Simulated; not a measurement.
**GdB2 (AlB2 type): how the settings move a single-point run**

Aim: see which settings change the result for GdB2 (AlB2 type), by how much, and at what cost.

Computed with an electronic-structure code (reference: DFT r2SCAN, scalar-relativistic, plane waves, PAW, unless a step's input says otherwise).

4 further runs of the same task are left out: 1 for a known fault of the program, 3 that didn't finish.

**1. The structure to begin with**

Symmetry: P6/mmm, No. 191, hexagonal system. The conventional cell has a = 3.292 Å, b = 3.292 Å, c = 3.977 Å, α = 90.00°, β = 90.00°, γ = 120.00°. Gd (site symmetry 6/mmm) has 12 B at 2.75 Å as nearest neighbours. B (site symmetry -6m2) is surrounded by 3 B at 1.90 Å and 6 Gd at 2.75 Å.

Coordinates:

```cif
data_structure
_symmetry_space_group_name_H-M 'P6/mmm'
_symmetry_Int_Tables_number 191
_cell_length_a 3.2921
_cell_length_b 3.2921
_cell_length_c 3.9771
_cell_angle_alpha 90.000
_cell_angle_beta 90.000
_cell_angle_gamma 120.000
_cell_volume 37.33
loop_
_atom_site_label
_atom_site_type_symbol
_atom_site_symmetry_multiplicity
_atom_site_Wyckoff_symbol
_atom_site_fract_x
_atom_site_fract_y
_atom_site_fract_z
_atom_site_occupancy
Gd1 Gd 1 a 0.00000 0.00000 0.00000 1
B1 B 2 d 0.33333 0.66667 0.50000 1
```

**2. Reference**

input.yaml reads:

```yaml
crystal:
  lattice:
    - [3.2920665447, 0.0, 0.0]
    - [-1.6460332723, 2.8510132586, 0.0]
    - [0.0, 0.0, 3.9771233378]
  atoms:
    - { symbol: Gd, position: [0.0, 0.0, 0.0], spin: 7.82 }
    - { symbol: B, position: [0.3333333333, 0.6666666667, 0.5] }
    - { symbol: B, position: [0.6666666667, 0.3333333333, 0.5] }
basis:
  ecutwfc: 500
  ecutrho_ratio: 4
kpoints:
  mp_grid: { grid: [12, 12, 8] }
  band_path:
    path:
      - [[0.0, 0.0, 0.0], [0.5, 0.0, 0.0], [0.33333333, 0.33333333, 0.0], [0.0, 0.0, 0.0], [0.0, 0.0, 0.5], [0.5, 0.0, 0.5], [0.33333333, 0.33333333, 0.5], [0.0, 0.0, 0.5]]
      - [[0.5, 0.0, 0.5], [0.5, 0.0, 0.0]]
      - [[0.33333333, 0.33333333, 0.5], [0.33333333, 0.33333333, 0.0]]
    npoints: 14
hamiltonian:
  xc: r2scan
scf:
  occupations: { method: gaussian, width: 0.05 }
  n_extra_bands: 17
output:
  forces: true
  stress: true
  eigenvalues: true
  populations: true
  hubbard: { sites: [{ species: Gd, l: f }] }
  dos: { projected: true, de: 0.02, nscf_kmesh: { grid: [18, 18, 12] } }
  bader: true
  write_density: true
  write_potential: true
  elf: true
  volumetric_format: npy
magnetization:
  spin_polarized: true
checkpoint:
  read: start.run
  write: ck
  compress: false
  write_wavefunctions: false
  write_every: 100000
```

Started as:

```bash
$ dft run input.yaml --threads 2 --pin off --max-ram 3072MiB --backend cpu --events-out ev --progress --plain --runs-dir out
```

**3. Changing settings: xc rpbe**

input.yaml reads:

```yaml
crystal:
  lattice:
    - [3.292066544666, -2.886753358439e-11, 0.0]
    - [-1.646033272308, 2.851013258644, 0.0]
    - [0.0, 0.0, 3.9771233378]
  atoms:
    - { symbol: Gd, position: [0.0, 0.0, 0.0], spin: 7.0 }
    - { symbol: B, position: [0.3333333333333, 0.6666666666667, 0.5] }
    - { symbol: B, position: [0.6666666666667, 0.3333333333333, 0.5] }
basis:
  ecutwfc: 500
  ecutrho_ratio: 4
kpoints:
  mp_grid: { grid: [12, 12, 8] }
hamiltonian:
  xc: rpbe
scf:
  occupations: { method: gaussian, width: 0.05 }
output:
  forces: true
  stress: true
  write_density: true
  write_potential: true
  elf: true
  volumetric_format: npy
magnetization:
  spin_polarized: true
```

**4. A run with other settings**

input.yaml reads:

```yaml
crystal:
  lattice:
    - [3.292066544666, -2.886753358439e-11, 0.0]
    - [-1.646033272308, 2.851013258644, 0.0]
    - [0.0, 0.0, 3.9771233378]
  atoms:
    - { symbol: Gd, position: [0.0, 0.0, 0.0], spin: 7.0 }
    - { symbol: B, position: [0.3333333333333, 0.6666666666667, 0.5] }
    - { symbol: B, position: [0.6666666666667, 0.3333333333333, 0.5] }
basis:
  ecutwfc: 500
  ecutrho_ratio: 4
kpoints:
  mp_grid: { grid: [12, 12, 8] }
hamiltonian:
  xc: r2scan
scf:
  occupations: { method: gaussian, width: 0.05 }
  convergence: { dr2_threshold: 0.0001 }
output:
  forces: true
  stress: true
magnetization:
  spin_polarized: true
```

(Steps that only read results are left out.)

Before running it: what results should come out? Wanted: for each run, ending; energy change; pressure; gap; abs. moment; force.

The runs gave:

| run | ending | energy change | pressure (GPa) | gap (eV) | abs. moment (μB) | force (eV/Å) | cycles | time |
| --- | --- | --- | --- | --- | --- | --- | --- | --- |
| reference | converged | 0 | 0.0 | 0.00 | 7.55 | 0.00 | - | 41 s |
| 1: xc rpbe | converged | not comparable | 2.6 | 0.00 | 7.26 | 0.00 | 10 | 8.6 s |
| 2: dr2_threshold 0.0001 | converged | 0.0 meV/atom | 0.0 | 0.00 | 7.55 | 0.00 | 9 | 10 s |

Times don't compare one to one where runs were asked for different outputs or read a saved state (see the inputs); cycles may leave out searches for a lower state.

Residual by cycle in the longest SCF loop of each run; runs are numbered as in the table. The quantity is the density residual dr2, in eV.

```csv
cycle,reference,run 1,run 2
1,3.2e-13,3.99,3.74
2,4.9e-14,1.98,2.14
3,-,0.192,0.0595
4,-,0.00319,0.0221
5,-,0.00132,0.00274
6,-,3.7e-4,3.0e-4
7,-,2.1e-5,1.5e-4
8,-,6.7e-7,1.9e-5
9,-,2.2e-7,3.2e-6
10,-,5.0e-9,-
```

What this shows: «dr2_threshold 0.0001» leaves the energy as it was.

Run times: 3 timed runs behind this (inputs of 3 atoms) took 8.6 to 41 s of wall time each, on 2 threads of Intel Xeon Platinum 8175M (Skylake/Cascade Lake). The hosts were shared, and the program was a development build.
